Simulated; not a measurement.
# KNaCl2: the band gap up the ladder of functionals

An exercise on one series of results from a longer session: the logs are not shown, and one member is left open.

Program: an electronic-structure code. PAW datasets, plane waves. No spin polarisation. The prototype was imposed, so other structures may be more stable.

## The structure to begin with

The cell was relaxed beforehand with r2SCAN.

It is tetragonal, P4/mmm (No. 123); conventional cell a = 4.254 Å, c = 6.012 Å, 27.20 Å³ an atom. Around Na lie 6 Cl at 3.01 Å; around Cl lie 2 Na at 3.01 Å and 4 K at 3.01 Å; around K lie 6 Cl at 3.01 Å; around Cl lie 2 K at 3.01 Å and 4 Na at 3.01 Å.

Structure file:

```
Na Cl K
1.0
     4.25429    0.00000    0.00000
     0.00000    4.25429    0.00000
     0.00000    0.00000    6.01241
Na Cl K
1 2 1
Direct
  0.00000 0.00000 0.00000
  0.00000 0.00000 0.50000
  0.50000 0.50000 0.00000
  0.50000 0.50000 0.50000
```

The first run:

Input file input.yaml:

```yaml
crystal:
  lattice:
    - [4.2542867447, 0.0, 0.0]
    - [0.0, 4.2542867447, 0.0]
    - [0.0, 0.0, 6.0124093423]
  atoms:
    - { symbol: Na, position: [0.0, 0.0, 0.0] }
    - { symbol: Cl, position: [0.0, 0.0, 0.5] }
    - { symbol: K, position: [0.5, 0.5, 0.5] }
    - { symbol: Cl, position: [0.5, 0.5, 0.0] }
kpoints:
  mp_grid: { grid: [6, 6, 4] }
  band_path:
    path:
      - [[0.0, 0.0, 0.0], [-2.26195914215e-51, 0.5, 0.0], [0.5, 0.5, 0.0], [0.0, 0.0, 0.0], [0.0, 0.0, 0.5], [-2.26195914215e-51, 0.5, 0.5], [0.5, 0.5, 0.5], [0.0, 0.0, 0.5]]
      - [[-2.26195914215e-51, 0.5, 0.0], [-2.26195914215e-51, 0.5, 0.5]]
      - [[0.5, 0.5, 0.0], [0.5, 0.5, 0.5]]
    npoints: 10
hamiltonian:
  xc: pbe
scf:
  occupations: { method: fermi_dirac, width: 0.02 }
  n_extra_bands: 5
output:
  forces: true
  stress: true
  eigenvalues: true
```

On the command line:

```bash
$ dft run input.yaml --threads 2 --pin off --max-ram 2211MiB --backend cpu --events-out ev --progress --plain --runs-dir out
```

Steps of the session up to this table: PBE bands along the symmetry lines; r2SCAN at the same geometry; HSE06; G0W0 on PBE; PBE0.

One table of the session follows, with a row left open; its other results are not shown here.

```
                     level  gap (eV)
                       PBE         ?
                    r2SCAN      5.49
                     HSE06      6.11
G0W0@PBE (324 empty bands)      7.48
                      PBE0      6.84
```

**Question.** Estimate the row for PBE.

The run gave: gap (eV): 4.77. In the column «gap (eV)» it is the lowest.

Meshes: PBE 6×6×4, r2SCAN 6×6×4, HSE06 4×4×4, PBE0 4×4×4

PBE gives the least gap, 4.77 eV, and G0W0@PBE (324 empty bands) the largest, 7.48 eV. PBE reaches 64 % of the G0W0@PBE value, and r2SCAN 73 %. PBE0 lies 0.73 eV above HSE06, which differs from it by screening the long-range exchange. G0W0 here is at a finite number of bands, screening cutoff and k mesh, not at the basis limit.

To keep in mind: Warnings in the runs' records: stress exchange threshold loose, stress scf threshold loose.

Run times: 5 timed runs behind this (inputs of 4 atoms) took 6.8 s to 1.8 min of wall time each (median 1.7 min), on 2 threads of Intel Xeon Platinum 8488C (Sapphire Rapids). For example: PBE band structure, 6.8 s; r2SCAN single point, 7 s; PBE0 single point, 1.7 min; HSE06 single point, 1.8 min. Each time covers all that its run computed. The hosts were shared, so the times are rough. The program was a development build.
